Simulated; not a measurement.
The elements of this relaxed trial crystal are hidden behind letters.

```
lattice vectors (Å)
   4.9587    0.0000    0.0000
   0.0000    4.9587    0.0000
   0.0000    0.0000    4.9587
fractional positions
X 0.5000 0.5000 0.0000
X 0.5000 0.0000 0.5000
X 0.0000 0.5000 0.5000
Z 0.0000 0.0000 0.0000
Q 0.2594 0.2594 0.2594
Q 0.2594 0.7406 0.7406
Q 0.7406 0.2594 0.7406
Q 0.7406 0.7406 0.2594
```

Level of theory: DFT PBE, scalar-relativistic, plane waves, PAW. Plane waves to 420 eV, a 6×6×6 mesh through Γ for the 8-atom cell and 0.10 eV Gaussian smearing; collinear spin.

- Space group: P-43m (No. 215)
- Conventional cell: a = 4.959 Å
- Volume per atom: 15.24 Å³
- Density: 2.91 g/cm³
- Formation energy: −0.78 eV/atom
- Gap on the 6×6×6 mesh of the 8-atom cell: 0 eV (a metal)
- Net moment per atom: 0.25 μB

Energies are uncorrected and count from the elements' standard states at the same level.

**Question.** X is an s-block element of period 2, Z is a d-block element of period 4 and Q is a p-block element of period 3. Which elements are they?

**Answer.** X = Be, Z = Ni, Q = S, so the formula is Be3NiS4. Density times volume gives a mean mass of 2.91 × 15.24/1.6605 = 26.7 u per atom, and this set has 26.7 u. Be has 4 S at 2.12 Å; Ni has 4 S at 2.23 Å; S is surrounded by 3 Be at 2.12 Å and 1 Ni at 2.23 Å. Other sets within the hints have nearly the same mass, so mass alone doesn't settle it; this one was computed.

No Hubbard U is applied to the 3d shell of Ni. Another magnetic order may lie lower. A later test with randomly moved atoms came back to the same energy, though modes that don't fit the test's cell weren't probed.

Time and hardware: of two of the runs behind this (PBE cell relaxation; inputs of 8 atoms), the shorter took 9.2 s of wall time and the longer 28 s, on one thread of Intel Xeon 6975P-C (Granite Rapids). Launch command: `dft run input.yaml --threads 1 --pin off --max-ram 2560MiB --backend cpu --events-out ev --progress --plain --runs-dir out`. The hosts were shared, and the program was a development build.
